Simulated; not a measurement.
LiH as a honeycomb monolayer at its r2SCAN geometry, run at 3 levels of theory. No spin polarisation. The prototype was imposed, so other structures may be more stable.

The LDA input:
```yaml
crystal:
  lattice:
    - [3.08758154, 0.0, 0.0]
    - [-1.54379077, 2.6739240499, 0.0]
    - [0.0, 0.0, 24.6]
  atoms:
    - { symbol: Li, position: [0.3333333333, 0.6666666667, 0.3333333333] }
    - { symbol: H, position: [0.6666666667, 0.3333333333, 0.3333333333] }
  periodic: [true, true, false]
kpoints:
  mp_grid: { grid: [12, 12, 1] }
  band_path:
    path: [[0.0, 0.0, 0.0], [0.5, 0.0, 0.0], [0.3333333333, 0.3333333333, 0.0]]
    npoints: 1
hamiltonian:
  xc: lda
scf:
  occupations: { method: fixed }
  n_extra_bands: 4
output:
  forces: true
  stress: true
  eigenvalues: true
```

Main results, then, where recorded, the levels near the gap in eV from the Fermi energy (columns number the bands from 0), one row a point of the path (Γ, M, K):
```
Crystal: 2 atoms, lattice volume = 203.097 Å³
Symmetry: 12 space group operations
Space group: P-6m2 (ITA 187)
```
```
Basis set: ecut = 420 eV, 3971 PW (Γ)
Bands: 6, of which v1, the nominal top of the filled ones, is band 2 counted from 1 (1 counted from 0)
k-points: 19 of 144 (time reversal used)
Free energy (F): -217.693840 eV
Fermi energy:    -5.462696 eV
--- 2D stress c σ (N/m, compression-positive) ---
       -0.512474       0.000000       0.000000
        0.000000      -0.512474       0.000000
        0.000000       0.000000       0.000000
  P = ½ c Tr σ = -0.5125 N/m
```
```tsv
band_0	band_1	band_2	band_3	band_4
-42.579	-1.934	3.305	5.205	5.742
-42.565	-0.383	5.850	8.105	8.942
-42.563	0.000	5.420	8.992	9.499
```

The LDA gap is indirect, 3.30 eV (K to Γ), below the direct gap of 5.24 eV at Γ.

Problem. Another run on the same cell gave
```
Basis set: ecut = 500 eV, 5201 PW (Γ)
Bands: 6, of which v1, the nominal top of the filled ones, is band 2 counted from 1 (1 counted from 0)
k-points: 7 of 36 (time reversal used)
hybrid outer 1: dexx = +2.262e-5 eV, tail = 2.30e-8 eV
hybrid outer 2: dexx = +3.705e-10 eV, tail = 2.12e-9 eV, Δε = 7.22e-5 eV
Free energy (F): -221.633322 eV
Fermi energy:    -6.009108 eV
--- 2D stress c σ (N/m, compression-positive) ---
       -0.038839       0.000000       0.000000
        0.000000      -0.038839       0.000000
        0.000000       0.000000       0.000000
  P = ½ c Tr σ = -0.0388 N/m
```
```tsv
band_0	band_1	band_2	band_3	band_4
-45.722	-2.010	4.629	6.076	6.382
-45.708	-0.367	7.407	9.746	10.386
-45.706	0.000	7.066	10.709	11.373
```
Which level of theory and mesh gave it?

Solution. It is r2SCANh, judged by the exchange loop and the size of the gap (a near hybrid could fit too), on 6×6×1; the blocks that differ from the first input, but for the band path:
```yaml
kpoints:
  mp_grid: { grid: [6, 6, 1] }
hamiltonian:
  xc: r2scanh
```
r2SCANh gives an indirect gap of 4.63 eV, from K to Γ; the least direct gap is 6.64 eV at Γ. The mean stress, 0.0 N/m, is small, and the program warns that its thresholds are loose for a hybrid's stress.

PBE0. Against the first input these blocks differ (the band path and keys that only write files left aside):
```yaml
kpoints:
  mp_grid: { grid: [6, 6, 1] }
hamiltonian:
  xc: pbe0
```

```
Basis set: ecut = 420 eV, 3971 PW (Γ)
Bands: 6, of which v1, the nominal top of the filled ones, is band 2 counted from 1 (1 counted from 0)
k-points: 7 of 36 (time reversal used)
Exchange kernel: α = 0.2500, full range, Wigner–Seitz truncation, v(0) = 12794.6766 eV·Å³, q-mesh 6×6×1
hybrid outer 1: dexx = +8.473e-4 eV, tail = 2.85e-6 eV
hybrid outer 2: dexx = +1.510e-8 eV, tail = 1.34e-8 eV, Δε = 2.42e-3 eV
Free energy (F): -221.228854 eV
Fermi energy:    -6.497885 eV
--- 2D stress c σ (N/m, compression-positive) ---
       -0.155919       0.000000       0.000000
        0.000000      -0.155919       0.000000
        0.000000       0.000000       0.000000
  P = ½ c Tr σ = -0.1559 N/m
```
```tsv
band_0	band_1	band_2	band_3	band_4
-46.307	-2.110	5.206	6.493	6.885
-46.291	-0.393	7.997	10.209	10.793
-46.290	0.000	7.668	11.187	11.735
```

The PBE0 gap is indirect, 5.21 eV (K to Γ), below the direct gap of 7.32 eV at Γ. The mean stress, -0.2 N/m, is small, and the program warns that its thresholds are loose for a hybrid's stress.

The hybrids run on coarser meshes, which limits their stresses and small splittings of levels.

Totals of different functionals can't be compared.

The meshes of the hybrids are coarse, so their gaps aren't converged to the digits shown.

Wall times with 2 atoms in the input: LDA single point, 1.5 s on 2 threads; PBE band structure, 2.1 s on 2 threads; r2SCAN relaxation, 3.5 s on one NVIDIA H100 GPU, with 2 threads; PBE relaxation, 6.2 s on one NVIDIA H100 GPU, with 2 threads; PBE0 single point, 6.5 s on one NVIDIA H100 GPU, with 2 threads; r2SCANh single point, 8.2 s on one NVIDIA H100 GPU, with 2 threads. They ran on 2 threads of AMD EPYC 7R13 (Zen 3), plus one NVIDIA H100 GPU for 4 of the runs. The times give a sense of scale, and aren't a controlled comparison. The hosts were shared with other jobs. The program was a development build.
